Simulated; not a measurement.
Method: DFT PBE, scalar-relativistic, plane waves, PAW. All cells share a 420 eV cutoff and Γ-centred k meshes spaced about 0.3 Å⁻¹ or finer (0.25 for metals, 2π included). No spin polarisation.

Temperature and zero-point effects are left out.

Two forms of ZrWSe₃ were relaxed alike.

A.

```
Zr W Se
1.0
     3.22786    1.86361    6.06448
    -3.22786    1.86361    6.06448
     0.00000   -3.72721    6.06448
Zr W Se
2 2 6
Direct
  0.33046 0.33046 0.33046
  0.66954 0.66954 0.66954
  0.17117 0.17117 0.17117
  0.82883 0.82883 0.82883
  0.75782 0.41004 0.09916
  0.41004 0.09916 0.75782
  0.09916 0.75782 0.41004
  0.24218 0.58996 0.90084
  0.58996 0.90084 0.24218
  0.90084 0.24218 0.58996
```

B.

```
Zr W Se
1.0
     3.43058    0.00000    0.00000
    -1.71529    2.97097    0.00000
     0.00000    0.00000   24.06121
Zr W Se
2 2 6
Cartesian
  1.7153 0.9903 22.7961
  0.0000 1.9806 1.2651
  0.0000 1.9806 15.7144
  1.7153 0.9903 8.3468
  1.7153 0.9903 17.3524
  1.7153 0.9903 14.0743
  0.0000 1.9806 6.7088
  0.0000 1.9806 9.9869
  0.0000 0.0000 21.0770
  0.0000 0.0000 2.9842
```

Problem. Which would you expect to be lower, and how large is the difference?

Solution. B is lower, by 30 meV/atom. A has space group R-3 (No. 148), 21.9 Å³/atom and no gap on its mesh; B has space group P-3m1 (No. 164), 24.5 Å³/atom and no gap. Counting Se atoms around W and Zr (those within 1.25 times the shortest such distance or 1.15 times the sum of covalent radii, 1.27 where that leaves under three), A has Zr 6, W 6 and B has Zr 3, W 6. In A, around Zr lie 6 Se at 2.71–2.72 Å and 1 W at 2.90 Å; W is surrounded by 6 Se at 2.58–2.59 Å and 1 Zr at 2.90 Å; around Se lie 2 W at 2.58–2.59 Å and 2 Zr at 2.71–2.72 Å. In B, around Zr lie 3 Se at 2.62 Å, 3 Zr at 3.21 Å and 6 Zr at 3.43 Å; W is surrounded by 6 Se at 2.57 Å; around Se on its first site lie 3 W at 2.57 Å; 2 more sites not described. Both come from trial cells of a structure search.

No dispersion correction is applied, so the spacing and binding between layers, chains or molecules are poorly described (P-3m1), and this can change margins and order among such cells. These runs have no spin–orbit coupling, which can matter for W. With atoms moved at random, B came back. A had no clear such test and can be a saddle point.

Wall-clock times, where recorded: PBE cell relaxation (2 runs, 10 atoms), 6.5 to 8.8 min each on one thread; PBE phonon run, 21 min on 3 threads. They ran on Arm Neoverse V1. Launch command of the longest: `dft run input.yaml --threads 3 --pin off --max-ram 7680MiB --backend cpu --events-out ev --progress --plain --runs-dir out`. This isn't a like-for-like benchmark. The hosts were shared, so the times are rough. The program was a development build.
